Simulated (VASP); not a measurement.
# A VASP 6.6.1 single-point calculation on Mg2Sn

INCAR

```
ISIF = 2
SIGMA = 0.02
PREC = Accurate
NBANDS = 16
IBRION = -1
ENCUT = 520
ADDGRID = .TRUE.
LREAL = .FALSE.
LCHARG = .FALSE.
ISMEAR = -1
NSW = 0
EDIFF = 1E-7
LWAVE = .FALSE.
LASPH = .TRUE.
GGA = PE
NELM = 120
```

KPOINTS

```
KPOINTS created by Atomic Simulation Environment
0
Gamma
4 4 4
0 0 0
```

POSCAR

```
Sn Mg
 1.0000000000000000
    -0.1278746673000000    3.3872580261000000    3.3872580261000000
     3.3872580261000000   -0.1278746673000000    3.3872580261000000
     3.3872580261000000    3.3872580261000000   -0.1278746673000000
 Sn  Mg
   1   2
Cartesian
 -0.0000000000000000 -0.0000000000000000 -0.0000000000000000
  1.6796598643213903  1.6796598643213903  1.6796598643213903
  4.9669815205786101  4.9669815205786110  4.9669815205786110
```

The recommended PBE PAW datasets give the neutral cell 18 valence electrons.

Command

```
mpirun -np 1 vasp_std
```

OSZICAR

```
N       E                     dE             d eps       ncg     rms          rms(c)
DAV:   1     0.945929693066E+02    0.94593E+02   -0.83675E+03   416   0.116E+03
DAV:   2    -0.211174157316E-01   -0.94614E+02   -0.92219E+02   456   0.292E+02
DAV:   3    -0.734946507282E+01   -0.73283E+01   -0.73022E+01   528   0.743E+01
DAV:   4    -0.753992184712E+01   -0.19046E+00   -0.19042E+00   536   0.129E+01
DAV:   5    -0.754603660197E+01   -0.61148E-02   -0.61146E-02   624   0.197E+00    0.323E+00
DAV:   6    -0.726950956424E+01    0.27653E+00   -0.26754E-01   512   0.214E+00    0.169E+00
DAV:   7    -0.721457978185E+01    0.54930E-01   -0.16069E-01   520   0.251E+00    0.569E-01
DAV:   8    -0.721676214239E+01   -0.21824E-02   -0.15407E-02   560   0.145E+00    0.197E-01
DAV:   9    -0.721690550250E+01   -0.14336E-03   -0.11467E-03   472   0.378E-01    0.639E-02
DAV:  10    -0.721697813812E+01   -0.72636E-04   -0.11594E-04   504   0.762E-02    0.130E-02
DAV:  11    -0.721699106538E+01   -0.12927E-04   -0.18991E-05   504   0.243E-02    0.582E-03
DAV:  12    -0.721699851333E+01   -0.74480E-05   -0.13073E-05   432   0.200E-02    0.167E-03
DAV:  13    -0.721699838916E+01    0.12417E-06   -0.80891E-07   560   0.512E-03    0.106E-03
DAV:  14    -0.721699842367E+01   -0.34504E-07   -0.14878E-07   424   0.232E-03
   1 F= -.72169984E+01 E0= -.72169778E+01  d E =-.411855E-04
```

From OUTCAR

```
k-points           NKPTS =     13   k-points in BZ     NKDIM =     13   number of bands    NBANDS=     16

   NELECT =      18.0000    total number of electrons

   dimension x,y,z NGX =    36 NGY =   36 NGZ =   36
   dimension x,y,z NGXF=    72 NGYF=   72 NGZF=   72

  energy-cutoff  :      520.00
  volume of cell :       82.13
      direct lattice vectors                 reciprocal lattice vectors
    -0.127874667  3.387258026  3.387258026    -0.139505546  0.144978736  0.144978736
     3.387258026 -0.127874667  3.387258026     0.144978736 -0.139505546  0.144978736
     3.387258026  3.387258026 -0.127874667     0.144978736  0.144978736 -0.139505546

 k-points in reciprocal lattice and weights: KPOINTS created by Atomic Simulation Env
   0.00000000  0.00000000  0.00000000       0.016
   0.25000000  0.00000000  0.00000000       0.094
   0.50000000  0.00000000  0.00000000       0.047
   0.25000000  0.25000000  0.00000000       0.094
   0.50000000  0.25000000  0.00000000       0.188
  -0.25000000  0.25000000  0.00000000       0.094
   0.50000000  0.50000000  0.00000000       0.047
   0.25000000  0.25000000  0.25000000       0.031
   ...

 E-fermi :   3.6652

 k-point     1 :       0.0000    0.0000    0.0000
  band No.  band energies     occupation
      1     -17.0696      2.00000
      2     -17.0696      2.00000
      3     -17.0660      2.00000
      4     -17.0348      2.00000
      5     -17.0348      2.00000
      6      -4.9595      2.00000
      7       3.7886      0.00418
      8       3.7886      0.00418
      9       4.0310      0.00000
     10       4.8227      0.00000
     11       5.7490      0.00000
     12       5.7490      0.00000
     13       6.4587      0.00000
     14       7.5445      0.00000
     15       9.2378      0.00000
     16       9.2378      0.00000

 k-point     2 :       0.2500    0.0000    0.0000
  band No.  band energies     occupation
      1     -17.0691      2.00000
      2     -17.0683      2.00000
      3     -17.0650      2.00000
      4     -17.0350      2.00000
      5     -17.0341      2.00000
      6      -4.5201      2.00000
      7       0.9465      2.00000
      8       3.3485      2.00000
      9       3.5043      1.99936
     10       4.8133      0.00000
     11       6.3562      0.00000
     12       6.6132      0.00000
     13       7.8019      0.00000
     14       8.0888      0.00000
     15       8.4128      0.00000
     16       8.7991      0.00000

 k-point     3 :       0.5000    0.0000    0.0000
  band No.  band energies     occupation
      1     -17.0687      2.00000
      2     -17.0670      2.00000
      3     -17.0641      2.00000
      4     -17.0353      2.00000
      5     -17.0334      2.00000
      6      -3.8367      2.00000
      7      -0.7806      2.00000
      8       3.0847      2.00000
      9       3.2074      2.00000
     10       4.4031      0.00000
     11       6.0516      0.00000
     12       6.2638      0.00000
     13       7.8322      0.00000
     14      10.0740      0.00000
     15      10.2426      0.00000
     16      11.1926      0.00000

 ...

  Total       -0.7433398     -0.7433398     -0.7433398      0.4380040      0.4380040      0.4380040
  in kB      -14.5014775    -14.5014775    -14.5014775      8.5448208      8.5448208      8.5448208
  external PRESSURE =     -14.5014775 kB  Pullay stress =       0.0000000 kB

 POSITION                                       TOTAL-FORCE (eV/Angst)
 -----------------------------------------------------------------------------------
      0.00000      0.00000      0.00000         0.000000     -0.000000     -0.000000
      1.67966      1.67966      1.67966         0.020893      0.020893      0.020893
      4.96698      4.96698      4.96698        -0.020893     -0.020893     -0.020893
 -----------------------------------------------------------------------------------
    total drift:                               -0.000000     -0.000000      0.000000

  FREE ENERGIE OF THE ION-ELECTRON SYSTEM (eV)
  ---------------------------------------------------
  free  energy   TOTEN  =        -7.2169984237 eV

  energy  without entropy=       -7.2169572382  energy(sigma->0) =       -7.21697783
```

It converged. Results: gap between bands v and c on the k mesh -0.51 eV (bands overlap: a metal); least direct gap on the k mesh 0.79 eV; pressure -1.5 GPa; largest force 0.04 eV/Å. Band v is the last that the valence electrons fill when counted band by band, and c is the next.

These settings aren't sound, so the numbers aren't properties of the crystal.

On sound settings PBE gives a gap of -0.51 eV on its mesh and a pressure of -1.5 GPa for the intended cell.

The run took about 29 s on one core of a shared host (Intel Xeon Platinum 8488C) and held 0.31 GiB at most.
